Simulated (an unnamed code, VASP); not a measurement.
**One calculation of AlP, two programs**

```
Al P
1.0
     3.92686    0.00000    0.00000
    -1.96343    3.40076    0.00000
     0.00000    0.00000   28.00000
Al P
1 1
Direct
  0.33333 0.66667 0.49997
  0.66667 0.33333 0.50003
```

The cell was built by a generator and needn't be a form met in nature.

Alike in both runs: functional PBE; dispersion D3(BJ); k mesh 9 × 9 × 1; occupations gaussian, width 0.02 eV; no spin polarisation.

The unnamed code relaxed the structure, and its values are those at the end. VASP's run is a single point on that final structure, the one shown.

|  | VASP | unnamed code |
| --- | --- | --- |
| version | VASP 6.6.1 | unnamed code |
| potentials or method | VASP PAW PBE potentials, release 64 (Al, P) | scalar-relativistic, plane waves, PAW |
| plane-wave cutoff (eV) | 520 | 420 |
| valence electrons in the cell | 8 | 8 |

The unnamed code gave:

```
gap on the k mesh at the Fermi level (eV) : 2.38
least direct gap on the mesh (eV)         : 2.67
```

**Question.** Estimate VASP's values.

**Answer.** gap on the k mesh at the Fermi level (eV): 2.39; least direct gap on the mesh (eV): 2.67.

With one functional, cell and mesh, what is left measures potentials, basis and numerics.
